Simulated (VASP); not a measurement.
# Si (P6_3/mmc) in VASP: a series of runs

Runs on Si. Level: PBE. Tasks: single point, relaxation of cell and atoms.

Program: VASP 6.6.1. These are calculated values, not measurements. Logs are shortened: lines on timing, memory, paths and dates and some standing lists are left out, and cuts for length are marked.

## 1. The cell of the first run

Symmetry: P6_3/mmc, No. 194, hexagonal system. The conventional cell has a = 2.701 Å, b = 2.701 Å, c = 4.555 Å, α = 90.00°, β = 90.00°, γ = 120.00°. Within 3.6 Å of Si (site symmetry -6m2) lie 12 Si at 2.70 to 2.76 Å.

## 2. Single point, PBE

Input file INCAR:

```
PREC     = Accurate       # precision mode
ENCUT    = 520            # plane-wave cutoff, eV
EDIFF    = 1E-6           # SCF threshold, eV
ISMEAR   = 0              # smearing method
SIGMA    = 0.1            # smearing width, eV
LREAL    = False          # projectors in reciprocal space
LASPH    = True           # aspherical terms in the spheres
NELM     = 80             # most SCF steps
ALGO     = Normal         # electronic algorithm
ISIF     = 2              # what is computed and relaxed
LWAVE    = False          # write WAVECAR
LCHARG   = True           # write CHGCAR
GGA      = PE             # functional
LELF     = True           # ELF
LVHAR    = True         
NBANDS   = 11             # bands
```

Input file KPOINTS:

```
Automatic mesh
0
Gamma
  19 19 10
```

Input file POSCAR:

```
Si
1.0
    2.7005143356      0.0000000000      0.0000000000
   -1.3502571678      2.3387140179      0.0000000000
    0.0000000000      0.0000000000      4.5545459476
Si
2
Direct
    0.3333333333      0.6666666667      0.2500000000
    0.6666666667      0.3333333333      0.7500000000
```

Potentials or basis: VASP PAW PBE potentials, release 64 (Si).

Started as:

```bash
> cat potpaw_PBE.64/Si/POTCAR > POTCAR
> mpirun -np 1 vasp_std > vasp.out
```

OUTCAR:

```text
PREC = Accurate
   ENCUT = 520
   EDIFF = 1E-6
   ISMEAR = 0
   LREAL = False
   LASPH = True
   NELM = 80
   ISIF = 2
   GGA = PE

 ion  position               nearest neighbor table
   1  0.333  0.667  0.250-   2 2.76   2 2.76   2 2.76   2 2.76   2 2.76   2 2.76
   2  0.667  0.333  0.750-   1 2.76   1 2.76   1 2.76   1 2.76   1 2.76   1 2.76

  LATTYP: Found a hexagonal cell.
 ALAT       =     2.7005143356
 C/A-ratio  =     1.6865475912

  Lattice vectors:

 A1 = (   2.7005143356,   0.0000000000,   0.0000000000)
 A2 = (  -1.3502571678,   2.3387140179,   0.0000000000)
 A3 = (   0.0000000000,   0.0000000000,   4.5545459476)

Analysis of symmetry for initial positions (statically):
=====================================================================
 Subroutine PRICEL returns:
 Original cell was already a primitive cell.

 Routine SETGRP: Setting up the symmetry group for a
 hexagonal supercell.

 Subroutine GETGRP returns: Found 24 space group operations
 (whereof 12 operations were pure point group operations)
 out of a pool of 24 trial point group operations.

The static configuration has the point symmetry D_3d.
 The point group associated with its full space group is D_6h.

Analysis of symmetry for dynamics (positions and initial velocities):
=====================================================================
 Subroutine PRICEL returns:
 Original cell was already a primitive cell.

 Routine SETGRP: Setting up the symmetry group for a
 hexagonal supercell.

 Subroutine GETGRP returns: Found 24 space group operations
 (whereof 12 operations were pure point group operations)
 out of a pool of 24 trial point group operations.

The dynamic configuration has the point symmetry D_3d.
 The point group associated with its full space group is D_6h.

 Subroutine INISYM returns: Found 24 space group operations
 (whereof 12 operations are pure point group operations),
 and found     1 'primitive' translations

----------------------------------------------------------------------------------------

                                     Primitive cell

  volume of cell :      28.7653

  direct lattice vectors                    reciprocal lattice vectors
     2.700514336  0.000000000  0.000000000     0.370299830  0.213792707  0.000000000
    -1.350257168  2.338714018  0.000000000     0.000000000  0.427585413  0.000000000
     0.000000000  0.000000000  4.554545948     0.000000000  0.000000000  0.219560854

  length of vectors
     2.700514336  2.700514336  4.554545948     0.427585413  0.427585413  0.219560854

  position of ions in fractional coordinates (direct lattice)
     0.333333333  0.666666667  0.250000000
     0.666666667  0.333333333  0.750000000

  ion indices of the primitive-cell ions
   primitive index   ion index
                 1           1
                 2           2

----------------------------------------------------------------------------------------

 KPOINTS: Automatic mesh

Automatic generation of k-mesh.
 Grid dimensions read from file:
 generate k-points for:   19   19   10

 Generating k-lattice:

  Cartesian coordinates                     Fractional coordinates (reciprocal lattice)
     0.019489465  0.011252248  0.000000000     0.052631579  0.000000000  0.000000000
     0.000000000  0.022504495  0.000000000     0.000000000  0.052631579  0.000000000
     0.000000000  0.000000000  0.021956085     0.000000000  0.000000000  0.100000000

  Length of vectors
     0.022504495  0.022504495  0.021956085

  Shift w.r.t. Gamma in fractional coordinates (k-lattice)
     0.000000000  0.000000000  0.000000000

 Subroutine IBZKPT returns following result:
 ===========================================

 Found    240 irreducible k-points:

 Following reciprocal coordinates:
            Coordinates               Weight
  0.000000  0.000000  0.000000      1.000000
  0.052632 -0.000000  0.000000      6.000000
  0.105263 -0.000000  0.000000      6.000000
  0.157895 -0.000000  0.000000      6.000000
  0.210526 -0.000000  0.000000      6.000000
  0.263158  0.000000  0.000000      6.000000
[... 16 lines left out ...]
  0.263158  0.105263  0.000000     12.000000
  0.315789  0.105263  0.000000     12.000000
 [... further k-points ...]
   k-points           NKPTS =    240   k-points in BZ     NKDIM =    240   number of bands    NBANDS=     11
   number of dos      NEDOS =    301   number of ions     NIONS =      2
   total plane-waves  NPLWV =  14400
   dimension x,y,z NGX =    20 NGY =   20 NGZ =   36
   dimension x,y,z NGXF=    40 NGYF=   40 NGZF=   72
   ions per type =               2
   NGX,Y,Z   is equivalent  to a cutoff of  12.31, 12.31, 13.14 a.u.
   NGXF,Y,Z  is equivalent  to a cutoff of  24.62, 24.62, 26.28 a.u.
 SYSTEM =  unknown system
   PREC   = accura    normal or accurate (medium, high low for compatibility)
   ISTART =      0    job   : 0-new  1-cont  2-samecut
   ICHARG =      2    charge: 1-file 2-atom 10-const
   ISPIN  =      1    spin polarized calculation?
   LNONCOLLINEAR =      F non collinear calculations
   LSORBIT =      F    spin-orbit coupling
   LASPH  =      T    aspherical Exc in radial PAW
   ENCUT  =  520.0 eV  38.22 Ry    6.18 a.u.   5.02  5.02  8.47*2*pi/ulx,y,z
   NELM   =     80;   NELMIN=  2; NELMDL= -5     # of ELM steps
   EDIFF  = 0.1E-05   stopping-criterion for ELM
   LREAL  =      F    real-space projection
   EDIFFG = 0.1E-04   stopping-criterion for IOM
   NSW    =      0    number of steps for IOM
   IBRION =     -1    ionic relax: 0-MD 1-quasi-New 2-CG
   NFREE  =      0    steps in history (QN), initial steepest desc. (CG)
   ISIF   =      2    stress and relaxation
   ISYM   =      2    0-nonsym 1-usesym 2-fastsym
   POTIM  = 0.5000    time-step for ionic-motion
   TEBEG  =    0.0;   TEEND  =   0.0 temperature during run
   PSTRESS=    0.0 pullay stress
   NELECT =       8.0000    total number of electrons
   NUPDOWN=      -1.0000    fix difference up-down
   EMIN   =  10.00;   EMAX   =-10.00  energy-range for DOS
   EFERMI =   0.00;   METHOD = LEGACY
   ISMEAR =     0;   SIGMA  =   0.10  broadening in eV -4-tet -1-fermi 0-gaus
   EFERMI_NEDOS =   21; number of points for ismear=-14 and -15
   IALGO  =     38    algorithm
   IMIX   =      4    mixing-type and parameters
     AMIX     =   0.40;   BMIX     =  1.00
     AMIX_MAG =   1.60;   BMIX_MAG =  1.00
  volume/ion in A,a.u.               =      14.38        97.06
  Fermi-wavevector in a.u.,A,eV,Ry     =   1.068600  2.019362 15.536580  1.141906
  Thomas-Fermi vector in A             =   2.204253
   LORBIT       =      0    0 simple, 1 ext, 2 COOP (PROOUT), +10 PAW based schemes
   GGA     = PE    functional components
   LHFCALC =     F    Hartree Fock is set to
   AEXX    =    0.0000 exact exchange contribution
   IVDW    =     0    specifies the selected vdW correction
   LEPSILON=     F    determine dielectric tensor
   LRPA    =     F    only Hartree local field effects (RPA)
 non-spin polarized calculation
 Gauss-broadening in eV      SIGMA  =   0.10
  energy-cutoff  :      520.00
  volume of cell :       28.77
 maximum number of plane-waves:       793
 NGX is ok and might be reduce to    20
   NGX =  9   NGY =  9   NGZ = 17

 number of electron       8.0000000 magnetization

 Free energy of the ion-electron system (eV)
  ---------------------------------------------------
  ext. energy  EPLUGINS =         0.00000000
  ---------------------------------------------------
  free energy    TOTEN  =        -9.83587978 eV

  energy without entropy =       -9.83209144  energy(sigma->0) =       -9.83398561

 E-fermi :  10.2128     XC(G=0): -11.2189

 val. band max:       10.2000240507   @ k =   0.2105   0.1579   0.4000
 cond. band min:      10.2238057327   @ k =   0.4211  -0.0000   0.2000
 fundamental gap:      0.0237816820
 Fermi energy:        10.2128377014

 k-point     1 :       0.0000    0.0000    0.0000
  band No.  band energies     occupation
      1      -4.2632      2.00000
      2       2.1653      2.00000
      3       3.1254      2.00000
      4      18.9652      0.00000
      5      18.9652      0.00000
      6      20.3131      0.00000
      7      20.3131      0.00000
      8      20.7894      0.00000
      9      21.2392      0.00000
     10      23.3357      0.00000
     11      24.0604      0.00000

 k-point     2 :       0.0526   -0.0000    0.0000
  band No.  band energies     occupation
      1      -4.1896      2.00000
      2       2.2380      2.00000
      3       3.1950      2.00000
      4      17.7909      0.00000
      5      18.3380      0.00000
      6      20.0124      0.00000
      7      20.7598      0.00000
      8      20.9710      0.00000
      9      21.8452      0.00000
     10      22.9165      0.00000
     11      23.4700      0.00000

 k-point     3 :       0.1053   -0.0000    0.0000
  band No.  band energies     occupation
      1      -3.9689      2.00000
      2       2.4558      2.00000
      3       3.4036      2.00000
      4      15.7978      0.00000
      5      17.4074      0.00000
      6      19.3495      0.00000
      7      20.5679      0.00000
      8      21.1894      0.00000
      9      21.5753      0.00000
     10      22.4919      0.00000
     11      23.2887      0.00000

 k-point     4 :       0.1579   -0.0000    0.0000
  band No.  band energies     occupation
      1      -3.6017      2.00000
      2       2.8179      2.00000
      3       3.7509      2.00000
      4      13.7121      0.00000
      5      16.5420      0.00000
      6      18.5599      0.00000
      7      19.3900      0.00000
      8      19.8168      0.00000
      9      21.1780      0.00000
     10      22.7734      0.00000
     11      22.9003      0.00000

 k-point     5 :       0.2105   -0.0000    0.0000
  band No.  band energies     occupation
      1      -3.0887      2.00000
      2       3.3227      2.00000
      3       4.2362      2.00000
      4      11.6668      0.00000
      5      15.7863      0.00000
      6      17.3007      0.00000
      7      18.0867      0.00000
      8      18.3473      0.00000
      9      20.5697      0.00000
     10      22.4942      0.00000
     11      23.0601      0.00000
[... 211 lines left out ...]
 k-point    21 :       0.1579    0.1053    0.0000
  band No.  band energies     occupation
      1      -2.8693      2.00000
      2       3.5384      2.00000
      3       4.4439      2.00000
      4      11.8287      0.00000
      5      13.1839      0.00000
      6      17.5024      0.00000
      7      18.2055      0.00000
      8      18.5738      0.00000
      9      20.8905      0.00000
     10      21.0688      0.00000
     11      23.1664      0.00000

 k-point    22 :       0.2105    0.1053    0.0000
  band No.  band energies     occupation
      1      -2.2127      2.00000
      2       4.1824      2.00000
      3       5.0651      2.00000
      4       9.8974      1.99999
      5      12.4945      0.00000
      6      15.7375      0.00000
      7      16.6446      0.00000
      8      17.9902      0.00000
      9      20.1579      0.00000
     10      20.3275      0.00000
     11      23.4848      0.00000

 k-point    23 :       0.2632    0.1053    0.0000
  band No.  band energies     occupation
      1      -1.4135      2.00000
      2       4.9628      2.00000
      3       5.8198      2.00000
      4       8.0553      2.00000
      5      11.9496      0.00000
      6      14.0258      0.00000
      7      14.9953      0.00000
      8      17.5134      0.00000
      9      19.5080      0.00000
     10      19.8510      0.00000
     11      23.9280      0.00000

 k-point    24 :       0.3158    0.1053    0.0000
  band No.  band energies     occupation
      1      -0.4744      2.00000
      2       5.8449      2.00000
      3       6.3595      2.00000
      4       6.7010      2.00000
      5      11.5350      0.00000
      6      12.4044      0.00000
      7      13.3901      0.00000
      8      17.1516      0.00000
      9      19.0474      0.00000
     10      19.4842      0.00000
     11      24.4123      0.00000

 [... further k-points ...]

------------------------ aborting loop because EDIFF is reached ----------------------------------------

  FORCE on cell =-STRESS in cart. coord.  units (eV):
  Direction    XX          YY          ZZ          XY          YZ          ZX
  --------------------------------------------------------------------------------------
  -------------------------------------------------------------------------------------
  Total       -0.0126052     -0.0126052     -0.0065736      0.0000000      0.0000000     -0.0000000
  in kB       -0.7020877     -0.7020877     -0.3661391      0.0000000      0.0000000     -0.0000000
  external PRESSURE =      -0.5901049 kB  Pullay stress =       0.0000000 kB

 VOLUME and BASIS-vectors are now :
 -----------------------------------------------------------------------------
  energy-cutoff  :      520.00
  volume of cell :       28.77
      direct lattice vectors                 reciprocal lattice vectors
     2.700514336  0.000000000  0.000000000     0.370299830  0.213792707  0.000000000
    -1.350257168  2.338714018  0.000000000     0.000000000  0.427585413  0.000000000
     0.000000000  0.000000000  4.554545948     0.000000000  0.000000000  0.219560854

 POSITION                                       TOTAL-FORCE (eV/Angst)
 -----------------------------------------------------------------------------------
     -0.00000      1.55914      1.13864         0.000000     -0.000000      0.000000
      1.35026      0.77957      3.41591        -0.000000      0.000000      0.000000
 -----------------------------------------------------------------------------------
    total drift:                               -0.000000      0.000000     -0.000000

  FREE ENERGIE OF THE ION-ELECTRON SYSTEM (eV)
  ---------------------------------------------------
  free  energy   TOTEN  =        -9.8358797837 eV

  energy  without entropy=       -9.8320914367  energy(sigma->0) =       -9.83398561
```

Wall time 66 s (1 thread of Intel Xeon 8259CL, shared host); peak memory 0.18 GiB.

Results:

```yaml
Free_energy: -9.8359 eV
Pressure: -0.1 GPa
Band_gap_on_the_k_mesh: zero (band 4 reaches 19.02 eV, above the bottom of band 5 at 6.95 eV)
```

[end of part 1 of 2]
